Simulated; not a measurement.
Stability test of a Cu2Mo cell

Theory: DFT PBE, scalar-relativistic, plane waves, PAW. Plane waves to 420 eV, a k mesh through Γ of 10×10×10 on the computed 6-atom cell and Gaussian smearing (0.10 eV); no spin polarisation.

The cell below (6 atoms, Fd-3m (No. 227)) is relaxed within its symmetry. It is a trial structure, and others of Cu2Mo can lie lower.

```xyz
6
Lattice="0.0000 3.3896 3.3896 3.3896 0.0000 3.3896 3.3896 3.3896 0.0000" Properties=species:S:1:pos:R:3 pbc="T T T"
Cu    0.8474    0.8474    0.8474
Cu    0.8474    2.5422    2.5422
Cu    2.5422    2.5422    0.8474
Cu    2.5422    0.8474    2.5422
Mo    3.3896    3.3896    3.3896
Mo    5.0844    5.0844    5.0844
```

For the test it was strained at random by about 1.5 %, the atoms were moved at random (σ = 0.05 Å), and all was relaxed without symmetry on a coarse k mesh with 0.1 eV smearing.

For metals, differences of a few meV/atom aren't resolved.

(1) Is the structure stable against such a distortion?

## Answers

(1) It returns to Fd-3m (No. 227), within 1 meV/atom of the start's energy. No instability shows in this cell, though one random start can't exclude a very soft mode.

Cost: 3 runs of about 2.8 core-minutes in all, on Intel Xeon 6975P-C (Granite Rapids) (shared hosts).